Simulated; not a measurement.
Relaxed sheet of InBi (a trial structure of the honeycomb type), cell area A = 19.709 Å²:

```xyz
2
Lattice="4.7705 0.0000 0.0000 -2.3853 4.1314 0.0000 0.0000 0.0000 28.0000" Properties=species:S:1:pos:R:3 pbc="T T F"
In    0.0000    2.7543   14.4350
Bi    2.3853    1.3771   13.5650
```

These are results of DFT PBE+D3(BJ), scalar-relativistic, plane waves, PAW, not measurements. Settings: cutoff 420 eV, Γ-centred mesh 9×9×1 on the computed 2-atom cell, Gaussian smearing of 0.01 eV; no spin polarisation. No periodic images along c.

Under strain along x with y held, atoms relaxed, stress positive in compression; ΔE is the free energy at this smearing, of which the stress is the derivative:

```csv
strain (%),σxx (N/m),σyy (N/m),ΔE (meV/cell),thickness (Å)
-2,0.508,0.220,6.23,0.897
+2,-0.461,-0.198,5.73,0.845
```

Question: Which in-plane elastic constants follow from the stresses?

Answer: Central differences over Δε = 0.04 give C11 = 24.2 N/m from the stress along the strain and C12 = 10.5 N/m from the stress across it. The sheet is hexagonal, so C22 = C11: Poisson's ratio is C12/C11 = 0.43, Young's modulus (C11² − C12²)/C11 = 20 N/m and the shear modulus (C11 − C12)/2 = 6.9 N/m.

Question: Do the energies agree?

Answer: The second difference [ΔE(−ε) + ΔE(+ε)]/(A·ε²) = (6.23 + 5.73) meV/(19.709 Å² × 0.0004) × 16.02 N/m per eV/Å² = 24.3 N/m should equal C11 = 24.2 N/m; they differ by 0.3 %, so the two routes agree. The stress in compression and in tension differ in size because of the third-order constants.

Question: The unstrained thickness between the outer atoms is 0.870 Å. How does it respond?

Answer: d ln t/dε = (0.845 − 0.897)/(0.870 × 0.04) = -1.49: the sheet thins as it is stretched, as its bonds turn towards the plane.

Wall time of the runs with 2 atoms in the input, where recorded: PBE+D3(BJ) cell relaxation, 63 s; PBE+D3(BJ) relaxation (3 runs), 2.1 to 2.4 min each. They ran on one thread (processor not recorded). Launch command: `dft run input.yaml --threads 1 --pin off --max-ram 3072MiB --backend cpu --events-out ev --progress --plain --runs-dir out`. This isn't a like-for-like benchmark. The program was a development build.
